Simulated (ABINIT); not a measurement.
# BAs (Pm-3m) in ABINIT: convergence with smearing width

Aim: find how far smearing width must go before the results for BAs settle, at BLYP. This setting moves, with any that are tied to it; all else stays.

All numbers are computed with ABINIT 10.8.3 (patched build); they aren't measurements. Logs are shortened: lines on timing, memory, paths and dates and some standing lists are left out, and cuts for length are marked. The log counts tension as positive stress, the text compression.

## (1) The crystal as given

The structure is cubic, space group Pm-3m (No. 221). Conventional cell: a = 2.934 Å, b = 2.934 Å, c = 2.934 Å, α = 90.00°, β = 90.00°, γ = 90.00°. B (site symmetry m-3m) has 8 As at 2.54 Å as nearest neighbours. As (site symmetry m-3m) is surrounded by 8 B at 2.54 Å.

The cell was built by a generator and needn't be a form met in nature.

## (2) With smearing width 0.272 eV

File run.abi:

```
# Pseudopotentials
pp_dirpath "./"
pseudos "B.upf, As.upf"

# Structure
acell 2.93437 2.93437 2.93437 Angstrom
rprim
     1.0000000000     0.0000000000     0.0000000000
     0.0000000000     1.0000000000     0.0000000000
     0.0000000000     0.0000000000     1.0000000000
ntypat 2
znucl 5 33
natom 2
typat 1 2
xcart
     1.4671850000     1.4671850000     1.4671850000
     0.0000000000     0.0000000000     0.0000000000 Angstrom

# Plane-wave basis
ecut 42.0

# k points
kptopt 1
ngkpt 9 9 9
nshiftk 1
shiftk 0.0 0.0 0.0

# Exchange and correlation
ixc -106131

# Bands and occupations
nband 13
occopt 7
tsmear 0.272 eV

# SCF cycle
nstep 100
tolvrs 1.0e-10

# Output
iomode 3
prtwf 0
prtden 0
prteig 0
prtebands 0
```

Potentials or basis: PseudoDojo NC SR PBE v0.4.1 standard.

Command:

```console
$ abinit run.abi > log 2>&1
```

run.abo:

```text
.Version 10.8.3 of ABINIT
 Symmetries : space group Pm -3 m (#221); Bravais cP (primitive cubic)
================================================================================
 Values of the parameters that define the memory need of the present run
     intxc =       0    ionmov =       0      iscf =       7    lmnmax =       6
     lnmax =       6     mgfft =      36  mpssoang =       3    mqgrid =    3001
     natom =       2  nloc_mem =       1    nspden =       1   nspinor =       1
    nsppol =       1      nsym =      48    n1xccc =    2501    ntypat =       2
    occopt =       7   xclevel =       2
       mpw =        2248          nfft =       46656          nkpt =          35
================================================================================
================================================================================

--------------------------------------------------------------------------------
------------- Echo of variables that govern the present computation ------------
--------------------------------------------------------------------------------
 -outvars: echo values of preprocessed input variables --------
            acell      5.5451556521E+00  5.5451556521E+00  5.5451556521E+00 Bohr
              amu      1.08110000E+01  7.49215900E+01
             ecut      4.20000000E+01 Hartree
              ixc     -106131
         kptrlatt        9    0    0      0    9    0      0    0    9
          kptrlen      4.99064009E+01
            natom           2
            nband          13
            ngfft          36      36      36
             nkpt          35
            nstep         100
             nsym          48
           ntypat           2
           occopt           7
           prtden           0
        prtebands           0
           prteig           0
            prtwf           0
          spgroup         221
           tolvrs      1.00000000E-10
           tsmear      9.99581563E-03 Hartree
            typat      1  2
           xangst      1.4671850000E+00  1.4671850000E+00  1.4671850000E+00
                       0.0000000000E+00  0.0000000000E+00  0.0000000000E+00
            xcart      2.7725778260E+00  2.7725778260E+00  2.7725778260E+00
                       0.0000000000E+00  0.0000000000E+00  0.0000000000E+00
             xred      5.0000000000E-01  5.0000000000E-01  5.0000000000E-01
                       0.0000000000E+00  0.0000000000E+00  0.0000000000E+00
            znucl        5.00000   33.00000

================================================================================

 chkinp: Checking input parameters for consistency.

================================================================================
== DATASET  1 ==================================================================

--- !DatasetInfo
iteration_state: {dtset: 1, }
dimensions: {natom: 2, nkpt: 35, mband: 13, nsppol: 1, nspinor: 1, nspden: 1, mpw: 2248, }
cutoff_energies: {ecut:  42.0, pawecutdg:  -1.0, }
[... 80 lines left out ...]
- [  0.0000E+00,   0.0000E+00,   0.0000E+00, As]
cartesian_forces: # hartree/bohr
- [ -0.00000000E+00,  -0.00000000E+00,  -0.00000000E+00, ]
- [ -0.00000000E+00,  -0.00000000E+00,  -0.00000000E+00, ]
force_length_stats: {min:   0.00000000E+00, max:   0.00000000E+00, mean:   0.00000000E+00, }
...

 Integrated electronic density in atomic spheres:
 ------------------------------------------------
 Atom  Sphere_radius  Integrated_density
    1        2.00000          2.05320148
    2        2.00000         12.27743503
================================================================================

 ----iterations are completed or convergence reached----

 Mean square residual over all n,k,spin=   39.123E-07; max=  96.393E-05
 reduced coordinates (array xred) for    2 atoms
       0.500000000000      0.500000000000      0.500000000000
       0.000000000000      0.000000000000      0.000000000000
 rms dE/dt=  0.0000E+00; max dE/dt=  0.0000E+00; dE/dt below (all hartree)
    1       0.000000000000      0.000000000000      0.000000000000
    2       0.000000000000      0.000000000000      0.000000000000

 cartesian coordinates (angstrom) at end:
    1      1.46718500000000     1.46718500000000     1.46718500000000
    2      0.00000000000000     0.00000000000000     0.00000000000000

 cartesian forces (hartree/bohr) at end:
    1     -0.00000000000000    -0.00000000000000    -0.00000000000000
    2     -0.00000000000000    -0.00000000000000    -0.00000000000000
 frms,max,avg= 0.0000000E+00 0.0000000E+00   0.000E+00  0.000E+00  0.000E+00 h/b

 cartesian forces (eV/Angstrom) at end:
    1     -0.00000000000000    -0.00000000000000    -0.00000000000000
    2     -0.00000000000000    -0.00000000000000    -0.00000000000000
 frms,max,avg= 0.0000000E+00 0.0000000E+00   0.000E+00  0.000E+00  0.000E+00 e/A
 length scales=  5.545155652080  5.545155652080  5.545155652080 bohr
              =  2.934370000000  2.934370000000  2.934370000000 angstroms
 Fermi (or HOMO) energy (hartree) =   0.29423   Average Vxc (hartree)=  -0.42096
 Eigenvalues (hartree) for nkpt=  35  k points:
 kpt#   1, nband= 13, wtk=  0.00137, kpt=  0.0000  0.0000  0.0000 (reduced coord)
  -1.03123   -1.03123   -1.02931   -1.02931   -1.02931   -0.27973    0.26510    0.26510
   0.26510    0.28052    0.52377    0.52377    0.62872
      occupation numbers for kpt#   1
   2.00000    2.00000    2.00000    2.00000    2.00000    2.00000    1.99996    1.99996
   1.99996    1.94744    0.00000    0.00000    0.00000
 prteigrs : prtvol=0 or 1, do not print more k-points.

--- !EnergyTerms
iteration_state     : {dtset: 1, }
comment             : Components of total free energy in Hartree
kinetic             :  7.78163947895088E+01
hartree             :  2.84586953266553E+01
xc                  : -2.47039116401676E+01
Ewald energy        : -6.63734161569361E+01
psp_core            :  3.40956308729714E+00
local_psp           : -7.52938546496570E+01
non_local_psp       : -5.20075234071611E+01
internal            : -1.08694052650461E+02
'-kT*entropy'       : -1.48916078045347E-03
total_energy        : -1.08695541811241E+02
total_energy_eV     : -2.95775637144186E+03
band_energy         : -9.68667836599186E+00
...

 Cartesian components of stress tensor (hartree/bohr^3)
  sigma(1 1)= -3.69734272E-04  sigma(3 2)=  0.00000000E+00
  sigma(2 2)= -3.69734272E-04  sigma(3 1)=  0.00000000E+00
  sigma(3 3)= -3.69734272E-04  sigma(2 1)=  0.00000000E+00

-Cartesian components of stress tensor (GPa)         [Pressure=  1.0878E+01 GPa]
- sigma(1 1)= -1.08779578E+01  sigma(3 2)=  0.00000000E+00
- sigma(2 2)= -1.08779578E+01  sigma(3 1)=  0.00000000E+00
- sigma(3 3)= -1.08779578E+01  sigma(2 1)=  0.00000000E+00

== END DATASET(S) ==============================================================
================================================================================

 -outvars: echo values of variables after computation  --------
            acell      5.5451556521E+00  5.5451556521E+00  5.5451556521E+00 Bohr
           etotal     -1.0869554181E+02
            fcart     -0.0000000000E+00 -0.0000000000E+00 -0.0000000000E+00
                      -0.0000000000E+00 -0.0000000000E+00 -0.0000000000E+00
           strten     -3.6973427214E-04 -3.6973427214E-04 -3.6973427214E-04
                       0.0000000000E+00  0.0000000000E+00  0.0000000000E+00
           xangst      1.4671850000E+00  1.4671850000E+00  1.4671850000E+00
                       0.0000000000E+00  0.0000000000E+00  0.0000000000E+00
             xred      5.0000000000E-01  5.0000000000E-01  5.0000000000E-01
                       0.0000000000E+00  0.0000000000E+00  0.0000000000E+00
 Calculation completed.
```

Wall time 27 s (1 thread of Arm Neoverse V2, shared host); peak memory 0.08 GiB.

Results:

| Quantity | Value |
| --- | --- |
| Free energy | -2957.7564 eV |
| Pressure | 10.9 GPa |
| Band gap on the k mesh | none (metal or under the smearing width) |
| Valence electrons inside the program's atomic spheres | B 2.05; As 12.28 |

## (3) With smearing width 0.2 eV

Edit run.abi of step 2 so:

```diff
@@ -33,3 +33,3 @@
 occopt 7
-tsmear 0.272 eV
+tsmear 0.2 eV
```

Potentials or basis: PseudoDojo NC SR PBE v0.4.1 standard.

Command:

```console
$ abinit run.abi > log 2>&1
```

It took 27 s on 1 thread of Arm Neoverse V2, shared host; peak memory 0.08 GiB.

Results (log left out):

```
Free energy                                           : -2957.7468 eV
Pressure                                              : 10.9 GPa
Band gap on the k mesh                                : none (metal or under the smearing width)
Valence electrons inside the program's atomic spheres : B 2.05; As 12.28
```

## (4) With smearing width 0.136 eV

Edit run.abi of step 3 so:

```diff
@@ -33,3 +33,3 @@
 occopt 7
-tsmear 0.2 eV
+tsmear 0.136 eV
```

Command:

```console
$ abinit run.abi > log 2>&1
```

It took 27 s on 1 thread of Arm Neoverse V2, shared host; peak memory 0.08 GiB.

It converged, with:

```yaml
Free_energy: -2957.7405 eV
Pressure: 10.9 GPa
Band_gap_on_the_k_mesh: none (metal or under the smearing width)
Valence_electrons_inside_the_program's_atomic_spheres: B 2.05; As 12.28
```

## (5) With smearing width 0.1 eV

Edit run.abi of step 4 so:

```diff
@@ -33,3 +33,3 @@
 occopt 7
-tsmear 0.136 eV
+tsmear 0.1 eV
```

Command:

```console
$ abinit run.abi > log 2>&1
```

Run time: 27 s. Hardware: 1 thread of Arm Neoverse V2, shared host; peak memory 0.08 GiB.

The run converged. Its results:

| Quantity | Value |
| --- | --- |
| Free energy | -2957.7376 eV |
| Pressure | 10.9 GPa |
| Band gap on the k mesh | none (metal or under the smearing width) |
| Valence electrons inside the program's atomic spheres | B 2.05; As 12.28 |

## (6) With smearing width 0.05 eV

Edit run.abi of step 5 so:

```diff
@@ -33,3 +33,3 @@
 occopt 7
-tsmear 0.1 eV
+tsmear 0.05 eV
```

Potentials or basis: PseudoDojo NC SR PBE v0.4.1 standard.

Command:

```console
$ abinit run.abi > log 2>&1
```

Wall time 27 s (1 thread of Arm Neoverse V2, shared host); peak memory 0.08 GiB.

The run converged. Its results:

```yaml
Free_energy: -2957.7340 eV
Pressure: 11.0 GPa
Band_gap_on_the_k_mesh: none (metal or under the smearing width)
Valence_electrons_inside_the_program's_atomic_spheres: B 2.05; As 12.28
```

## (7) With smearing width 0.025 eV

Edit run.abi of step 6 so:

```diff
@@ -33,3 +33,3 @@
 occopt 7
-tsmear 0.05 eV
+tsmear 0.025 eV
```

Command:

```console
$ abinit run.abi > log 2>&1
```

Wall time 27 s (1 thread of Arm Neoverse V2, shared host); peak memory 0.08 GiB.

The run converged. Its results:

* Free energy: -2957.7326 eV
* Pressure: 11.0 GPa
* Band gap on the k mesh: none (metal or under the smearing width)
* Valence electrons inside the program's atomic spheres: B 2.05; As 12.28

## (8) With smearing width 0.01 eV

Edit run.abi of step 7 so:

```diff
@@ -33,3 +33,3 @@
 occopt 7
-tsmear 0.025 eV
+tsmear 0.01 eV
```

Command:

```console
$ abinit run.abi > log 2>&1
```

It took 27 s on 1 thread of Arm Neoverse V2, shared host; peak memory 0.08 GiB.

It converged, with:

* Free energy: -2957.7321 eV
* Pressure: 11.0 GPa
* Band gap on the k mesh: none (metal or under the smearing width)
* Valence electrons inside the program's atomic spheres: B 2.05; As 12.28

## (9) Result

| smearing width | energy less the tightest run, at zero smearing (meV/atom) | pressure (GPa) | SCF cycles | CPU time (s) | peak memory (GiB) |
| --- | --- | --- | --- | --- | --- |
| 0.272 eV | -2.04 | 10.88 | 10 | 27 | 0.08 |
| 0.2 eV | -1.66 | 10.89 | 10 | 27 | 0.08 |
| 0.136 eV | -1.30 | 10.92 | 10 | 27 | 0.08 |
| 0.1 eV | -0.83 | 10.93 | 10 | 27 | 0.08 |
| 0.05 eV | -0.15 | 10.96 | 10 | 27 | 0.08 |
| 0.025 eV | -0.01 | 10.96 | 10 | 27 | 0.08 |
| 0.01 eV | 0.00 | 11.02 | 10 | 27 | 0.08 |

Against the tightest run, the energy stays within 1 meV/atom from 0.1 eV on; the pressure stays within 0.1 GPa from 0.1 eV on. Narrower smearing needs a denser k mesh, so at a fixed mesh the narrowest width isn't the most accurate. The tightest run that finished is the yardstick and may itself not be fully converged.

Caveats: the potentials were made for another functional, which shifts forces and pressure.
